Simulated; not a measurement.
# HfH2: the cost of one run

Computed with an electronic-structure code (DFT PBE, scalar-relativistic, plane waves, PAW, unless a step's input says otherwise).

## Step 1: Starting point

Symmetry: P6_3/mmc, No. 194, hexagonal system. Conventional cell: a = 3.288 Å, b = 3.288 Å, c = 5.639 Å, α = 90.00°, β = 90.00°, γ = 120.00°. Around Hf (site symmetry -6m2) lie 9 H at 1.90 to 2.36 Å. H (site symmetry -3m) is surrounded by 6 Hf at 2.36 Å and 6 H at 2.36 Å. H (site symmetry -6m2) is surrounded by 3 Hf at 1.90 Å.

Coordinates:

```cif
data_structure
_symmetry_space_group_name_H-M 'P 1'
_symmetry_Int_Tables_number 1
_cell_length_a 3.2884
_cell_length_b 3.2884
_cell_length_c 5.6392
_cell_angle_alpha 90.000
_cell_angle_beta 90.000
_cell_angle_gamma 120.000
_cell_volume 52.81
loop_
_atom_site_label
_atom_site_type_symbol
_atom_site_fract_x
_atom_site_fract_y
_atom_site_fract_z
_atom_site_occupancy
Hf1 Hf 0.33333 0.66667 0.25000 1
Hf2 Hf 0.66667 0.33333 0.75000 1
H1 H 0.00000 0.00000 0.00000 1
H2 H 0.00000 0.00000 0.50000 1
H3 H 0.66667 0.33333 0.25000 1
H4 H 0.33333 0.66667 0.75000 1
```

The cell was relaxed beforehand at this level, from a database cell with other species swapped in; it needn't be the stable form of this composition. At a tolerance of 0.05 Å it has space group P6_3/mmc (No. 194); it has 8.80 Å³/atom, an uncorrected energy of -0.15 eV/atom over the elements.

## Step 2: Electronic structure at the relaxed geometry

File input.yaml:

```yaml
crystal:
  lattice:
    - [3.2883548467, 0.0, 0.0]
    - [-1.6441774234, 2.8477988339, 0.0]
    - [0.0, 0.0, 5.6392180142]
  atoms:
    - { symbol: Hf, position: [0.3333333333, 0.6666666667, 0.25] }
    - { symbol: Hf, position: [0.6666666667, 0.3333333333, 0.75] }
    - { symbol: H, position: [0.0, 0.0, 0.0] }
    - { symbol: H, position: [0.0, 0.0, 0.5] }
    - { symbol: H, position: [0.6666666667, 0.3333333333, 0.25] }
    - { symbol: H, position: [0.3333333333, 0.6666666667, 0.75] }
basis:
  ecutwfc: 420
kpoints:
  mp_grid: { grid: [15, 15, 8] }
  band_path:
    path:
      - [[0.0, 0.0, 0.0], [0.5, 0.0, 0.0], [0.33333333, 0.33333333, 0.0], [0.0, 0.0, 0.0], [0.0, 0.0, 0.5], [0.5, 0.0, 0.5], [0.33333333, 0.33333333, 0.5], [0.0, 0.0, 0.5]]
      - [[0.5, 0.0, 0.5], [0.5, 0.0, 0.0]]
      - [[0.33333333, 0.33333333, 0.5], [0.33333333, 0.33333333, 0.0]]
    npoints: 14
hamiltonian:
  xc: pbe
scf:
  occupations: { method: gaussian, width: 0.1 }
  n_extra_bands: 15
output:
  forces: true
  stress: true
  eigenvalues: true
  populations: true
  dos: { projected: true, de: 0.02, nscf_kmesh: { grid: [18, 18, 10] } }
  bader: true
  write_density: true
  write_potential: true
  elf: true
  volumetric_format: npy
```

Started as:

```console
dft run input.yaml --threads 1 --pin off --max-ram 2048MiB --backend cpu --events-out ev --progress --plain --runs-dir out
```

What time and memory should one allow on 1 thread of Arm Neoverse V2, shared host?

About 71 s, with a peak of 0.61 GiB.
